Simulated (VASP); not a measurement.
A run of VASP 6.6.1 is set up as follows.

Contents of INCAR:

```
  ALGO = Normal
  EDIFF = 1E-8
  ENCUT = 520
  GGA = PE
  ISIF = 2
  ISMEAR = -1
  LASPH = T
  LCHARG = F
  LEFG = T
  LREAL = F
  LWAVE = F
  NBANDS = 11
  NELM = 60
  PREC = Accurate
  SIGMA = 0.05
```

KPOINTS

```
k-points
0
Gamma
  14 14 14
```

The input POSCAR:

```
BeSe
1.0
    0.0000000000      2.4800995022      2.4800995022
    2.4800995022      0.0000000000      2.4800995022
    2.4800995022      2.4800995022      0.0000000000
Be Se
1 1
Direct
    0.0000000000      0.0000000000      0.0000000000
    0.5000000000      0.5000000000      0.5000000000
```

Potentials or basis: VASP PAW PBE potentials, release 64 (Be, Se).

Command:

```bash
$ cat potpaw_PBE.64/Be/POTCAR potpaw_PBE.64/Se/POTCAR > POTCAR
$ mpirun -np 1 vasp_std > vasp.out
```

Estimate the pressure.

-1.9 GPa.

Estimate the band gap on the k mesh.

none (metal or under the smearing width).

Electric field gradients, principal values (V/Å²):
| atom | Vxx | Vyy | Vzz |
| --- | --- | --- | --- |
| 1 Be | 0.000 | 0.000 | 0.000 |
| 2 Se | 0.000 | 0.000 | 0.000 |

The VASP run behind this (2 atoms in its input) took 49 s of wall time on one MPI rank of AMD EPYC 7R13 (Zen 3). The host was shared with other jobs, which can slow a run.
